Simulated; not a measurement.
Ba started on a Ga site in chalcopyrite CuGaSe2, 64 atoms, charge −1

All numbers come from an electronic-structure code (PAW, plane waves, no spin–orbit coupling) at the single k point (¼, ¼, ¼) without its symmetry partners. The atoms were relaxed with PBEsol in a fixed cell; other functionals are single points on those atoms unless said otherwise. The valence top and gap of the host come from the perfect supercell at Γ, which can miss a band edge that doesn't fold there, PBEsol gap 0.10 eV, HSE06 gap 1.39 eV. The charge correction uses an assumed dielectric constant of 11.

Cell: a = 11.140 Å, b = 11.140 Å, c = 11.071 Å, α = 90.00°, β = 90.00°, γ = 90.00°.

Nearest atoms after relaxation, from the placed atom (for vacancies from the middle of the vacant sites): Se at 2.92 Å, Se at 2.93 Å, Se at 2.94 Å, Se at 3.13 Å, Cu at 3.33 Å, Cu at 3.38 Å, Ga at 3.51 Å.

Chemical potentials μ are those of reference phases of the elements at zero temperature by the same functional (the usual solids, diamond for C, grey Sn, and the molecules H2, N2, O2, F2, Cl2, Br2 and S8).

| functional | E(defect) − E(host) − Σ nμ + q·E_VBM (eV) | monopole (eV) | alignment (eV) | formation energy at E_F = VBM (eV) | moment (μB) | wall time, shared host |
| --- | --- | --- | --- | --- | --- | --- |
| PBEsol | -0.47 | 0.17 | -0.11 | -0.41 | 0 (no spin) | 15 s on NVIDIA GB200 (relaxation) |
| HSE06 | 0.56 | 0.17 | -0.10 | 0.63 | 0 (no spin) | 48 s on NVIDIA GB200 |

HSE06 one-electron levels near the gap (the ten most localised at most), from the host's valence top, not corrected for the charge's images:

```tsv
level (eV)	spin	filling	atoms sharing it	element of the atom with most weight
-0.29	both	2.00	32.7	spread
-0.09	both	2.00	37.6	spread
0.01	both	2.00	28.2	spread
```

All elements are taken at their own reference at once; growth conditions shift these energies, within the limits that competing phases set.

One k point and a cell of this size can leave errors of several tenths of an eV in such numbers.
